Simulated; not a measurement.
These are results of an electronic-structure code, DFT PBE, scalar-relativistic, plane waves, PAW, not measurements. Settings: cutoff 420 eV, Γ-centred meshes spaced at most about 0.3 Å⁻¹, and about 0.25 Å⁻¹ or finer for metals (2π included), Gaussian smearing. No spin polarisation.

Each guess is relaxed in cell and atoms at zero pressure, on a coarse mesh first where it starts far from rest and then on a converged one. The steps can't lower the symmetry of the start, but it can rise. Energies are static (0 K, no zero-point motion).

Two unrelaxed guesses for TaSi₅:

A.

```
CELL_PARAMETERS angstrom
0.00000 3.56185 3.56185
3.56185 0.00000 3.56185
3.56185 3.56185 0.00000
ATOMIC_POSITIONS crystal
Ta 0.00000 0.00000 0.00000
Si 0.25000 0.25000 0.25000
Si 0.12500 0.62500 0.62500
Si 0.62500 0.62500 0.62500
Si 0.62500 0.12500 0.62500
Si 0.62500 0.62500 0.12500
```

B.

```
CELL_PARAMETERS angstrom
2.98400 0.00000 0.00000
-1.49200 2.58422 0.00000
0.00000 0.00000 15.07904
ATOMIC_POSITIONS crystal
Ta 0.00000 0.00000 0.00000
Si 0.66667 0.33333 0.83495
Si 0.00000 0.00000 0.66732
Si 0.66667 0.33333 0.50000
Si 0.00000 0.00000 0.33268
Si 0.66667 0.33333 0.16505
```

Question: Do they relax into the same structure? If not, which is lower?

Answer: No. A ends lower, by 33 meV/atom. A: F-43m at 15.1 Å³/atom → F-43m at 14.3 Å³/atom; B: P-6m2 at 19.4 Å³/atom → P-6m2 at 15.4 Å³/atom. Counting Si atoms around Ta (those within 1.25 times the shortest such distance or 1.15 times the sum of covalent radii, 1.27 where that leaves under three), the end of A has Ta 16 and the end of B has Ta 6. The end of A holds Si–Si bonds in all directions (shortest 2.47 Å); in the end of B the shortest Si–Si distance is 2.64 Å, near bonding range too. End of A. Conventional cell: a = 7.005 Å. Ta has 16 Si at 2.91–3.03 Å; Si on a site of symmetry -43m has 12 Si at 2.90 Å and 4 Ta at 3.03 Å; Si on a site of symmetry 3m is surrounded by 6 Si at 2.47–2.49 Å, 3 Si at 2.90 Å and 3 Ta at 2.91 Å. End of B. Conventional cell: a = 2.914 Å, c = 12.532 Å. Ta has 6 Si at 2.71 Å and 6 Ta at 2.91 Å; Si on a site of symmetry 3m has 3 Si at 2.64 Å, 3 Ta at 2.71 Å and 6 Si at 2.91 Å; around Si on a second site of symmetry 3m lie 6 Si at 2.64–2.70 Å and 6 Si at 2.91 Å; 1 more site not described.

Ends held by symmetry can be saddle points. Neither end is the lowest form computed: that has space group Cm (No. 8) and lies 205 meV/atom below the better end. Even the lowest of the cells shown lies +0.31 eV/atom against the elements. Spin–orbit coupling, which can matter for Ta, is left out. Some structure types and database cells were kept out of the candidates from the start, so a known form may be missing.
